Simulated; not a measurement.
## BaOs₃: from a trial structure to a relaxed crystal

All numbers below come from DFT PBE, scalar-relativistic, plane waves, PAW. Cutoff 420 eV, Γ-centred k mesh, Gaussian smearing, no spin polarisation in the final step.

BaOs₃ was placed on the A15 structure type (Pm-3n, No. 223), with Ba in place of Si, Os in place of Cr, at a guessed volume.

```
CELL_PARAMETERS angstrom
5.43834 0.00000 0.00000
0.00000 5.43834 0.00000
0.00000 0.00000 5.43834
ATOMIC_POSITIONS crystal
Ba 0.00000 0.00000 0.00000
Ba 0.50000 0.50000 0.50000
Os 0.00000 0.50000 0.25000
Os 0.00000 0.50000 0.75000
Os 0.25000 0.00000 0.50000
Os 0.75000 0.00000 0.50000
Os 0.50000 0.75000 0.00000
Os 0.50000 0.25000 0.00000
```

Steps on the 4×4×4 mesh (8 atoms). 5 of 5 steps are shown, and the free energy counts from the last. Trial steps that were taken back and renewals of the plane-wave basis can be among the rows.

```tsv
step	ΔF (meV/atom)	V (Å³/atom)	P (GPa)
1	21.1	20.11	-6.30
2	82.5	17.31	16.42
3	0.3	19.24	-1.11
4	-0.3	19.09	-0.04
5	0.0	19.09	-0.02
```

A final relaxation ran on a 8×8×8 mesh. The relaxed crystal, Pm-3n (No. 223):

Space group Pm-3n (No. 223). a = 5.347 Å, b = 5.347 Å, c = 5.347 Å, α = 90.00°, β = 90.00°, γ = 90.00°
```tsv
atom	site	symmetry	x	y	z
Ba	2a	m-3.	0.0000	0.0000	0.0000
Os	6c	-4m.2	0.0000	0.5000	0.2500
```

```
Volume per atom          : 19.11 Å³
Density                  : 15.38 g/cm³
Energy over the elements : 2.06 eV/atom
Gap on the 8×8×8 mesh    : 0 eV (a metal)
```

Energies over the elements count from the elements' standard structures at the same level, with no empirical corrections.

The final run used a 8×8×8 mesh on its 8-atom cell and 0.10 eV smearing. The k mesh leaves about 4 meV/atom of noise in metals. Spin–orbit coupling is left out.

A structure relaxed within its symmetry needn't be a true minimum.

Cost: 3 runs of about 2.5 core-minutes in all, on Arm Neoverse V2 (shared hosts).